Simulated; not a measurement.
**A decomposition energy, worked out: MoW4**

These are results of DFT PBE, scalar-relativistic, plane waves, PAW, not measurements. Settings: cutoff 420 eV, Γ-centred meshes spaced at most about 0.3 Å⁻¹, and about 0.25 Å⁻¹ or finer for metals (2π included), Gaussian smearing. No spin polarisation.

The zero of energy is the elements' standard structures at the same level; no fitted shifts are applied.

These are static total energies at zero pressure. These runs have no spin–orbit coupling, which can matter for W.

A trial structure of MoW4 (reached from: Mo and W ordered on fcc sites; relaxed: space group R-3m (No. 166), a = 3.001 Å, c = 31.744 Å) has a formation energy of 0.404 eV/atom. At its composition the lowest mixture among the elements and 1 reference phase computed alike (others may be missing) consists of these:

```tsv
phase	source	ΔE_f (eV/atom)
W (solid)	element	0.000
MoW (Cmmm)	Materials Project	-0.002
```

Question: Write the balanced decomposition and find its energy per atom, per formula unit and per mole of formula units.

Answer: Balancing Mo and W gives MoW4 → 3 W + MoW. The left side holds 5 atoms, and the products take 3/5 (W) and 2/5 (MoW) of them. The mixture therefore lies at 3/5 × (0.000) + 2/5 × (-0.002) = -0.001 eV/atom. The reaction energy is -0.001 − (0.404) = -0.405 eV/atom. Times 5 atoms that is -2.025 eV per MoW4, and times 96.485 it is -195 kJ per mole of MoW4. Decomposition is downhill, so the trial structure is unstable against this mixture.
